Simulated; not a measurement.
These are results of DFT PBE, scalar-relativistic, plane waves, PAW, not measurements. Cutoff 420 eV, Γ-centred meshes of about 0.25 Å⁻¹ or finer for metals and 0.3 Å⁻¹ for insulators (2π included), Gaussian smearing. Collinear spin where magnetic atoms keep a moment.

These are static total energies at zero pressure.

Compare these two cells of Sr₃Ti₂O₃, each relaxed at this level.

A. (ferromagnetic moments up to 0.6 μB)

```
Sr Ti O
1.0
     6.86018    0.00000    0.00000
    -3.43009    5.94109    0.00000
     0.00000    0.00000    5.35641
Sr Ti O
3 2 3
Direct
  0.50000 0.00000 0.50000
  0.00000 0.50000 0.50000
  0.50000 0.50000 0.50000
  0.33333 0.66667 0.00000
  0.66667 0.33333 0.00000
  0.50000 0.00000 0.00000
  0.00000 0.50000 0.00000
  0.50000 0.50000 0.00000
```

B. (ferromagnetic moments up to 0.8 μB)

```
Sr Ti O
1.0
     2.84224    1.64097    9.41534
    -2.84224    1.64097    9.41534
     0.00000   -3.28194    9.41534
Sr Ti O
3 2 3
Direct
  0.91459 0.91459 0.91459
  0.08541 0.08541 0.08541
  0.50000 0.50000 0.50000
  0.79817 0.79817 0.79817
  0.20183 0.20183 0.20183
  0.00000 0.00000 0.50000
  0.50000 0.00000 0.00000
  0.00000 0.50000 0.00000
```

Question: Which is lower in energy, and by how much?

Answer: B is lower, by 98 meV/atom. A has space group P6/mmm (No. 191), 27.3 Å³/atom and no gap on its mesh; B has space group R-3m (No. 166), 32.9 Å³/atom and no gap. Counting O atoms around Sr and Ti (those within 1.25 times the shortest such distance or 1.15 times the sum of covalent radii; a slash parts the counts of unlike sites), A has Sr 2, Ti 3 and B has Sr 3/6, Ti 3. The lower one is the more open, so pressure narrows the difference. In A, Sr is surrounded by 2 O at 2.68 Å, 4 Ti at 3.33 Å and 4 Sr at 3.43 Å; around Ti lie 3 O at 1.98 Å and 6 Sr at 3.33 Å; O is surrounded by 2 Ti at 1.98 Å and 2 Sr at 2.68 Å. In B, Sr on a site of symmetry 3m has 3 O at 2.82 Å, 1 Ti at 3.29 Å and 3 Ti at 3.53 Å; Ti is surrounded by 3 O at 1.92 Å and 7 Sr at 3.29–3.53 Å; O has 2 Ti at 1.92 Å, 4 Sr at 2.82–2.84 Å and 4 O at 2.84 Å; 1 more site not described. Both come from trial cells of a structure search, whose lowest cell (P-62m, 25.0 Å³/atom) lies 95 meV/atom below the lower of the two.

Another magnetic order may lie lower. Cells relaxed within their symmetry can be saddle points. Some structure types and database cells were kept out of the candidates from the start, so a known form may be missing.

Timing: 3 of the runs behind this (PBE cell relaxation; inputs of 8 atoms) took 5.3 to 10 min of wall time each, on one thread of Arm Neoverse V1. Launch command: `dft run input.yaml --threads 1 --pin off --max-ram 2560MiB --backend cpu --events-out ev --progress --plain --runs-dir out`. The hosts were shared with other jobs. The program was a development build.
